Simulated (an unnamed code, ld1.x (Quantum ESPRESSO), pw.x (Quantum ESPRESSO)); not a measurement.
# What a changed setting does to a pw.x run (bcc Sr)

Potential: norm-conserving Troullier–Martins (Kleinman–Bylander form), ld1.x (Quantum ESPRESSO) 7.5, PBE; core [Kr], reference 4d0 5s1.5 5p0; waves: 5s (bound): rc 3.75 bohr; 4d (bound, empty): rc 2.05 bohr; 5p (bound, empty): rc 4.20 bohr; local part: the p channel; core correction: none.

The reference run (k-mesh 10³, cutoffs 35/140 Ry, Fermi–Dirac 0.01 Ry, mixing_beta 0.4, conv_thr 1e-9, no spin) gives -0.13 GPa at 54.586 Å³/atom, where all-electron LAPW gives 0.01 GPa. This run, with its own iteration cap, changes mixing_beta to 1.3, a wrong or extreme entry chosen on purpose.

```
&control
  calculation='scf', prefix='x', pseudo_dir='./', outdir='./tmp', tstress=.true., disk_io='none'
/
&system
  ibrav=0, nat=1, ntyp=1, ecutwfc=35, ecutrho=140, nbnd=8,
  occupations='smearing', smearing='fd', degauss=0.01
/
&electrons
  conv_thr=1e-09, mixing_beta=1.3, electron_maxstep=70
/
ATOMIC_SPECIES
Sr 1.0 Sr.UPF
CELL_PARAMETERS angstrom
  -2.38968373 2.38968373 2.38968373
  2.38968373 -2.38968373 2.38968373
  2.38968373 2.38968373 -2.38968373
ATOMIC_POSITIONS crystal
Sr 0.0000 0.0000 0.0000
K_POINTS automatic
10 10 10 0 0 0
```

```bash
pw.x < Sr.scf.in > Sr.scf.out
```

Q: How does the run end?

A: It converges in 6 iterations; the free energy moves by +0.0 meV/atom and the pressure by +0.00 GPa. The result is that of the reference run.

```
Message from routine setup:
     using ibrav=0 with symmetry is DISCOURAGED, use correct ibrav instead
     lattice parameter (alat)  =       7.8217  a.u.
     unit-cell volume          =     368.3646 (a.u.)^3
     number of electrons       =         2.00
     number of Kohn-Sham states=            8
     kinetic-energy cutoff     =      35.0000  Ry
     charge density cutoff     =     140.0000  Ry
     scf convergence threshold =      1.0E-09
     Exchange-correlation= PBE
     number of k points=    47  Fermi-Dirac smearing, width (Ry)=  0.0100
     iteration #  1     ecut=    35.00 Ry     beta= 1.30
     negative rho (up, down):  1.978E-06 0.000E+00
     total energy              =      -1.32725823 Ry
     estimated scf accuracy    <       0.00118590 Ry
     iteration #  2     ecut=    35.00 Ry     beta= 1.30
     total energy              =      -1.32824121 Ry
     estimated scf accuracy    <       0.00008895 Ry
     iteration #  3     ecut=    35.00 Ry     beta= 1.30
     total energy              =      -1.32825706 Ry
     estimated scf accuracy    <       0.00000114 Ry
     iteration #  4     ecut=    35.00 Ry     beta= 1.30
     total energy              =      -1.32825862 Ry
     estimated scf accuracy    <       0.00000003 Ry
     iteration #  5     ecut=    35.00 Ry     beta= 1.30
     total energy              =      -1.32825873 Ry
     estimated scf accuracy    <          2.8E-09 Ry
     iteration #  6     ecut=    35.00 Ry     beta= 1.30
     the Fermi energy is     1.7311 ev
!    total energy              =      -1.32825873 Ry
     estimated scf accuracy    <          1.4E-10 Ry
     smearing contrib. (-TS)   =      -0.00609471 Ry
     The total energy is F=E-TS. E is the sum of the following terms:
     one-electron contribution =       0.94629506 Ry
     hartree contribution      =       0.00090664 Ry
     xc contribution           =      -0.65760476 Ry
     ewald contribution        =      -1.61176096 Ry
     convergence has been achieved in   6 iterations
          total   stress  (Ry/bohr**3)                   (kbar)     P=       -1.27
     Message from routine punch:
     Nothing written, as per user request (disk_io='none')
```

The run took about 4 s on one core of a shared host (Neoverse-V2, 96 threads, 377 GiB, load 65).
